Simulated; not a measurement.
Method: DFT PBE, scalar-relativistic, plane waves, PAW. All cells share a 420 eV cutoff and Γ-centred k meshes spaced about 0.3 Å⁻¹ or finer (0.25 for metals, 2π included). No spin polarisation.

Temperature and zero-point effects are left out.

Compare these two cells of Sn3Te2O, each relaxed at this level.

A.

```yaml
crystal:
  lattice:
    - [4.21806, 0.00000, 0.00000]
    - [-2.10903, 3.65295, 0.00000]
    - [0.00000, 0.00000, 10.29322]
  atoms:
    - { symbol: Sn, position: [0.33333, 0.66667, 0.88811] }
    - { symbol: Sn, position: [0.66667, 0.33333, 0.11189] }
    - { symbol: Sn, position: [0.00000, 0.00000, 0.50000] }
    - { symbol: Te, position: [0.66667, 0.33333, 0.69344] }
    - { symbol: Te, position: [0.33333, 0.66667, 0.30656] }
    - { symbol: O, position: [0.00000, 0.00000, 0.00000] }
```

B.

```yaml
crystal:
  lattice:
    - [4.41648, 0.00000, 0.00000]
    - [0.00000, 4.41648, 0.00000]
    - [0.00000, 0.00000, 19.90084]
  atoms:
    - { symbol: Sn, position: [0.50000, 0.00000, 0.40680] }
    - { symbol: Sn, position: [0.00000, 0.50000, 0.59320] }
    - { symbol: Sn, position: [0.00000, 0.50000, 0.26906] }
    - { symbol: Sn, position: [0.00000, 0.50000, 0.95379] }
    - { symbol: Sn, position: [0.50000, 0.00000, 0.04621] }
    - { symbol: Sn, position: [0.50000, 0.00000, 0.73094] }
    - { symbol: Te, position: [0.00000, 0.50000, 0.41923] }
    - { symbol: Te, position: [0.50000, 0.00000, 0.58077] }
    - { symbol: Te, position: [0.50000, 0.00000, 0.25455] }
    - { symbol: Te, position: [0.00000, 0.50000, 0.74545] }
    - { symbol: O, position: [0.50000, 0.50000, 0.00000] }
    - { symbol: O, position: [0.00000, 0.00000, 0.00000] }
```

**Question.** Which is lower in energy, and by how much?

**Answer.** B is lower, by 137 meV/atom. A has space group P-3m1 (No. 164), 26.4 Å³/atom and no gap on its mesh; B has space group P4/nmm (No. 129), 32.3 Å³/atom and a gap of 0.75 eV. The shortest distance is 2.69 Å (Sn–O) in A and 2.39 Å (Sn–O) in B. In A, Sn on a site of symmetry 3m is surrounded by 3 O at 2.69 Å, 3 Te at 3.15 Å and 3 Sn at 3.35 Å; Te has 6 Sn at 3.15 Å; O is surrounded by 6 Sn at 2.69 Å; 1 more site not described. In B, Sn on its first site is surrounded by 5 Te at 3.03–3.13 Å and 1 Te at 3.46 Å; around Te on its first site lie 5 Sn at 2.99–3.13 Å and 1 Sn at 3.46 Å; O has 4 Sn at 2.39 Å and 4 O at 3.12 Å; 3 more sites not described. Both come from trial cells of a structure search, whose lowest cell (Aem2, 29.0 Å³/atom) lies 39 meV/atom below the lower of the two.

No dispersion correction is applied, so the spacing and binding between layers, chains or molecules are poorly described (P4/nmm), and this can change margins and order among such cells. Spin–orbit coupling, which can matter for Te, is left out. Kohn–Sham gaps at this level usually fall short of measured ones. The missing spin–orbit coupling can work the other way here. The zero gap of P-3m1 may come from the functional, which often closes small gaps. With atoms moved at random, B (by 39 meV/atom) fell into a lower structure. A had no clear such test and can be a saddle point. Some structure types and database cells were kept out of the candidates from the start, so a known form may be missing.

Wall-clock times, where recorded: PBE cell relaxation (3 runs, 6 to 12 atoms), 60 s to 5.8 min each on one thread; PBE phonon run, 26 min on 3 threads. They ran on Intel Xeon 6975P-C (Granite Rapids). Launch command of the longest: `dft run input.yaml --threads 3 --pin off --max-ram 7680MiB --backend cpu --events-out ev --progress --plain --runs-dir out`. This isn't a like-for-like benchmark. The hosts were shared, so the times are rough. The program was a development build.
